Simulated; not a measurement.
# Settings compared: BiClO

The command:

```bash
dft run input.yaml --threads 1 --pin off --max-ram 2560MiB --backend cpu --events-out ev --progress --plain --runs-dir out
```

The input file (plane waves):

```yaml
crystal:
  lattice:
    - [3.801113, 0.0, 0.0]
    - [0.0, 3.801113, 0.0]
    - [0.0, 0.0, 7.864037]
  atoms:
    - { symbol: Bi, position: [0.0, 0.5, 0.153] }
    - { symbol: Bi, position: [0.5, 0.0, 0.847] }
    - { symbol: O, position: [0.0, 0.0, 0.0] }
    - { symbol: O, position: [0.5, 0.5, 0.0] }
    - { symbol: Cl, position: [0.0, 0.5, 0.65] }
    - { symbol: Cl, position: [0.5, 0.0, 0.35] }
  symmetry: { tolerance: 0.0003 }
kpoints:
  mp_grid: { grid: [5, 5, 3], shift: [0, 0, 0] }
magnetization:
  spin_polarized: false
scf:
  occupations: { method: methfessel_paxton, width: 0.2413 }
hamiltonian:
  pseudopotentials: { kind: paw }
  xc: pbesol
basis:
  ecutwfc: 420
output:
  forces: true
  stress: true
  eigenvalues: true
  write_density: true
  write_potential: true
  elf: true
  volumetric_format: npy
```

Origin of the cell: a known structure type with other elements, at an estimated volume, so it need not be a known compound.

Output of this run (shortened):

```
SCF iter   1: F=—  HF=-27729.785241 eV  Δρ=1.05e-2  dr2=1.20e-1
SCF iter   2: F=—  HF=-27729.758381 eV  S|Δr|=    0.00e0  Δρ=3.54e-3  dr2=1.91e-2
SCF iter   3: F=—  HF=-27729.755423 eV  S|Δr|=    0.00e0  Δρ=1.32e-3  dr2=1.74e-3
SCF iter   4: F=—  HF=-27729.755311 eV  S|Δr|=    0.00e0  Δρ=5.71e-4  dr2=3.25e-4
SCF iter   5: F=—  HF=-27729.755361 eV  S|Δr|=    0.00e0  Δρ=1.07e-4  dr2=1.38e-5  defer=1
SCF iter   6: F=—  HF=-27729.755314 eV  S|Δr|=    0.00e0  Δρ=1.91e-5  dr2=4.43e-7  defer=1
SCF iter   7: F=-27729.755315 eV  HF=-27729.755315 eV  S|Δr|=    0.00e0  Δρ=3.30e-6  dr2=1.47e-8
SCF 1 converged in 7 iterations: F = -27729.755315 eV  dr2 = 1.47e-8
SCF converged after 7 iterations
Stability not checked: this state was not tested for a lower state beside it, because cold or Methfessel-Paxton smearing, or corrected tetrahedra, fill the levels in a way that the test cannot read (fill_not_monotonic; […]
Free energy (F): -27729.755315 eV
Harris-Foulkes:  -27729.755315 eV  (|F-HF|=6.23e-9)
Internal energy: -27729.755315 eV  (E = F + TS)
E sigma→0 (E₀):  -27729.755315 eV
Fermi energy:    8.842564 eV
--- Per-component energies (eV) ---
  E_band       = -230.535772
  E_kinetic    = 1277.617613
  E_local      = -5387.548528  (includes V_loc(G=0)·N_el)
  E_nonlocal   = 1288.553119
  E_hartree    = 1977.309632
  E_xc         = -661.572937
  E_vxc        = -722.017115  (∫ρ·V_xc dr)
  E_paw        = -22607.438034  (= ΣΔE_a)
  E_vpaw       = -641.769293  (= ΣTr[D̂ρ^β])
  E_aug_tail   = 0.004317  (compensation charges beyond the density's cutoff)
  E_ewald      = -3617.087442
  E_core_change = 0.406944  (= ΣΔE_core)
  E_smearing   = 0.000000  (= −TS)
  Σ components = -27729.755315   (vs F -27729.755315, Δ=0.00e0)
--- Forces (eV/Å), atoms counted from 1 ---
  atom   1  Bi     0.000000     0.000000     2.149707
  atom   2  Bi     0.000000     0.000000    -2.149707
  atom   3  O      0.000000     0.000000     0.000000
  atom   4  O      0.000000     0.000000     0.000000
  atom   5  Cl     0.000000     0.000000     0.571601
  atom   6  Cl     0.000000     0.000000    -0.571601
  max |Σ_I F_I| component: 4.44e-16 eV/Å
--- Stress (GPa, compression-positive) ---
        5.104867       0.000000       0.000000
        0.000000       5.104867       0.000000
        0.000000       0.000000       2.968360
  P = ⅓ Tr σ = 4.3927 GPa (43.927 kbar)
```

The same input was run again with these changes:

1. `kpoints.mp_grid.grid` [5, 5, 3] → [2, 2, 1]; `hamiltonian.xc` pbesol → rpbe
2. `scf.algorithm` default → direct_min
3. `basis.xc_grid` default → 1; `kpoints.mp_grid.grid` [5, 5, 3] → [8, 8, 4]; `hamiltonian.xc` pbesol → pbe
4. `kpoints.mp_grid.grid` [5, 5, 3] → [8, 8, 4]; `basis.ecutrho_ratio` default → 6

```tsv
run	end	SCF iterations	P (GPa)	max force component (eV/Å)	moment (μB)	ΔE(σ→0) (meV/atom)
base	converged	7	4.39	2.150	–	0
1	converged	7	12.19	2.246	–	–
2	converged	9	4.39	2.150	–	0.00
3	converged	7	8.62	2.465	–	–
4	converged	7	4.39	2.148	–	-0.18
```

Energies are compared only where functional, datasets, charge and starting cell are the same.

Not properties of the system: run 1 (too coarse or loose: `kpoints.mp_grid.grid` = [2, 2, 1]).

Caveats of the base run: no spin-orbit coupling, though heavy elements are present; wide smearing.

Run 1: forces of this functional can be a tenth off on datasets made under PBE.

Time of the base run: 3.8 s on 1 thread of Arm Neoverse V2, with other jobs on the host, peak memory 0.36 GiB, from the program's own first density.
